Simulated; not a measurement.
MgSe, a sheet with vacuum:

```
CELL_PARAMETERS angstrom
4.36507 0.00000 0.00000
-2.18253 3.78026 0.00000
0.00000 0.00000 31.41250
ATOMIC_POSITIONS crystal
Mg 0.33333 0.66667 0.25241
Mg 0.66667 0.33333 0.32061
Se 0.66667 0.33333 0.23469
Se 0.33333 0.66667 0.33833
```

The cell was built by a generator and needn't be a form met in nature.

Base run:

```yaml
Program: an electronic-structure code
Functional: LDA
Potentials_or_basis: all-electron LAPW, scalar-relativistic
Cutoff: 203 eV (chosen from the basis error)
Basis_error_allowed: 0.002 eV/atom
k_mesh: 7 × 7 × 1
Occupations: fermi-dirac, width 0.05 eV
Spin: no spin polarisation
```

Its results: band gap on the k mesh 2.90 eV, indirect (least direct gap 3.09 eV); largest force 0.309 eV/Å.

Problem. The run is repeated on the same cell with these changes: functional from LDA to PBE. What comes out?

Solution. Band gap on the k mesh 3.11 eV, indirect (least direct gap 3.31 eV); largest force 0.009 eV/Å.

A k mesh can miss the band edges.

Wall-clock times with 4 atoms in the input: LDA single point, 14 s; PBE single point, 15 s. They ran on 4 threads of Intel Xeon at 2.5 GHz (Skylake/Cascade Lake). Each time covers all that its run computed. The hosts were shared, and the program was a development build.
